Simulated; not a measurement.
An input:

```yaml
crystal:
  lattice:
    - [-2.8228790626, 3.2156016543, 1.2803663525]
    - [3.2156016543, -2.8228790626, 1.2803663525]
    - [1.8299774889, 1.8299774889, -0.5610942066]
  atoms:
    - { symbol: Pd, position: [0.0080809813, 0.9919190187, 0.0] }
    - { symbol: Pd, position: [0.7419190187, 0.2580809813, 0.5] }
hamiltonian:
  xc: pbe
  pseudopotentials:
    kind: paw
    paw:
      Pd: "pseudopotentials/Pd.paw"
basis:
  ecutwfc: 420
  fft_grid_basis: typed
kpoints:
  mp_grid: { grid: [14, 14, 13], shift: [0, 0, 0] }
magnetization:
  spin_polarized: false
scf:
  occupations: { method: fermi_dirac, width: 0.1 }
  lower_state_search: "off"
output:
  stress: true
```

Terminal output

```
Engine: dft, x86_64-unknown-linux-gnu
Pseudopotentials: kind: paw
Pseudopotential: Pd, paw, valence charge 18, recommended cutoff 420 eV (normal) 
Functional definition: PBE
  parameter kappa = 0.804
  parameter beta = 0.06672455060314922
  exchange = pbe_x(kappa = kappa, mu = beta*pi^2/3)
  correlation = pbe_c(beta = beta)
Crystal: 2 atoms, lattice volume = 29.627 Å³
Basis set: ecut = 420 eV, 595 PW (Γ)
Bands: 22, of which v1, the nominal top of the filled ones, is band 18 counted from 1 (17 counted from 0)
Symmetry: 4 space group operations
Space group: C2/c (ITA 15), of the structure as read, at distance tolerance 3.1e-5 Å
k-points: 687 of 2548
Non-local potential: Pd, projectors of the file, l = 0: 2, l = 1: 2, l = 2: 2, l = 3: 1
PAW form: soft (Blöchl's): semilocal exchange-correlation on the pseudo side does not see the compensation charge
PAW one-centre angular grid: Pd, 590 points (default); XC on 64 Gauss nodes
Initial density: superposition of atomic densities (neutral atoms: chi_scale 0, normalization atom), corrected by the library's trained network
Initial wavefunctions: pseudopotential atomic-orbital guess
Functional: x = pbe(κ = 0.804, μ = 0.2195149727645171), c = pbe(β = 0.06672455060314922)
SCF iter   1: F=—  HF=-13945.344191 eV  |F-HF|=—  |Δ(HF+E_count)|=         —  Δρ=9.07e-3  dr2=8.85e-3  ethr=1.77e-3  ⟨swp⟩=5.0  Hψ=68639  notcnv=0
SCF iter   2: F=—  HF=-13945.342459 eV  |F-HF|=—  |Δ(HF+E_count)|=   1.73e-3  Δρ=3.81e-3  dr2=1.67e-3  ethr=2.46e-5  ⟨swp⟩=1.0  Hψ=20727  notcnv=0
SCF iter   3: F=—  HF=-13945.342254 eV  |F-HF|=—  |Δ(HF+E_count)|=   2.06e-4  Δρ=6.62e-4  dr2=6.45e-5  ethr=4.63e-6  ⟨swp⟩=2.2  Hψ=25276  notcnv=0
SCF iter   4: F=—  HF=-13945.342265 eV  |F-HF|=—  |Δ(HF+E_count)|=   1.16e-5  Δρ=1.16e-4  dr2=2.30e-6  ethr=1.79e-7  ⟨swp⟩=2.4  Hψ=20226  notcnv=0
SCF iter   5: F=—  HF=-13945.342265 eV  |F-HF|=—  |Δ(HF+E_count)|=   9.88e-8  Δρ=3.89e-5  dr2=3.91e-7  ethr=6.38e-9  ⟨swp⟩=2.4  Hψ=26414  notcnv=0
SCF iter   6: F=-13945.342265 eV  HF=-13945.342265 eV  |F-HF|=3.18e-9  |Δ(HF+E_count)|=   3.79e-8  Δρ=8.98e-6  dr2=2.24e-8  ethr=2.78e-10  ⟨swp⟩=4.0  Hψ=49958  notcnv=0
SCF 1 converged in 6 iterations: F = -13945.342265 eV  dr2 = 2.24e-8
SCF converged after 6 iterations
Free energy (F): -13945.342265 eV
Harris-Foulkes:  -13945.342265 eV  (|F-HF|=3.18e-9)
Internal energy: -13945.245803 eV  (E = F + TS)
E sigma→0 (E₀):  -13945.294034 eV
Entropy (-TS):   -0.096462 eV (-48.231 meV/atom)
Fermi energy:    19.813809 eV
--- Per-component energies (eV) ---
  E_band       = -278.052558
  E_kinetic    = 1030.605076
  E_local      = -3596.096394  (includes V_loc(G=0)·N_el)
  E_nonlocal   = 434.398453
  E_hartree    = 1468.640490
  E_xc         = -338.403240
  E_vxc        = -424.688582  (∫ρ·V_xc dr)
  E_paw        = -7500.863424  (= ΣΔE_a)
  E_vpaw       = -659.549763  (= ΣTr[D̂ρ^β])
  E_aug_tail   = 0.000375  (compensation charges beyond the density's cutoff)
  E_ewald      = -5443.527138
  E_smearing   = -0.096462  (= −TS)
  E_closure    = 0.000000  (closes the sum)
  Σ components = -13945.342265   (vs F -13945.342265, Δ=0.00e0)
--- Stress (GPa, compression-positive) ---
       16.277969       0.005429      -0.200169
        0.005429      16.277969      -0.200169
       -0.200169      -0.200169      15.039510
  P = ⅓ Tr σ = 15.8651 GPa (158.651 kbar)
```

Command:

```sh
dft run input.yaml --threads 1 --pin off --max-ram 3584MiB --backend cpu --events-out ev --progress --plain --runs-dir out
```

On 1 thread of Intel(R) Xeon(R) Platinum 8259CL CPU @ 2.50GHz (Skylake/Cascade Lake) (shared host) this took about 25 s of wall time and 25 s of CPU time.
